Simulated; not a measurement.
## A strain series on Rb2Te (antifluorite): biaxial in x and y, z held

Antifluorite Rb2Te, relaxed with r2SCAN in a plane-wave code, then strained (biaxial in x and y, z held; changes of length per length, axes as in the cell below) with the atoms relaxed again within the symmetry that is left. Space group Fm-3m (No. 225), cubic; a = 8.552 Å in the conventional setting, 52.13 Å³ an atom. Around Te lie 8 Rb at 3.70 Å; around Rb lie 4 Te at 3.70 Å. Spin-unpolarised throughout; all numbers are computed.

```
Te Rb
1.0
     0.00000    4.27617    4.27617
     4.27617    0.00000    4.27617
     4.27617    4.27617    0.00000
Te Rb
1 2
Direct
  0.00000 0.00000 0.00000
  0.25000 0.25000 0.25000
  0.75000 0.75000 0.75000
```

Gaps are the least over each mesh (PBE 6×6×6, r2SCAN 6×6×6, HSE06 4×4×4 when unstrained) and the special points, which keep their unstrained names; stress is the change from the unstrained cell, compression positive.

```
strain (%)  gap, PBE (eV)  gap, r2SCAN (eV)  gap, HSE06 (eV)  edges, HSE06  in-plane stress, r2SCAN (GPa)  energy rise, r2SCAN (meV/atom)
     -3.45          2.006             2.381            2.767         X → Γ                          +1.15                            12.1
     -2.57          1.983             2.359            2.740         X → Γ                          +0.82                             6.6
       0.0          1.915             2.292            2.661         X → Γ                           0.00                             0.0
     +4.07          1.749             2.131            2.475         X → Γ                          -1.00                            14.3
```

Between zero and the nearest strains the slope of the HSE06 gap against strain is -0.031 eV per percent for negative and -0.046 for positive strain.

Spin-orbit coupling is left out, which matters wherever the heavy atoms make up the band edges.

The meshes of the hybrids are coarse, so their gaps aren't converged to the digits shown.

Wall times with 3 atoms in the input: PBE single point (4 runs), 1.5 to 3.8 s each; r2SCAN single point (4 runs), 3.5 to 8.4 s each; HSE06 single point (4 runs), 46 to 85 s each. They ran on 2 to 4 threads of Arm Neoverse N1 (where recorded). Launch command of the longest: `dft run input.yaml --threads 4 --pin off --max-ram 3686MiB --backend cpu --events-out ev --progress --plain --runs-dir out`. This isn't a like-for-like benchmark. Some hosts were shared with other jobs. The program was a development build.
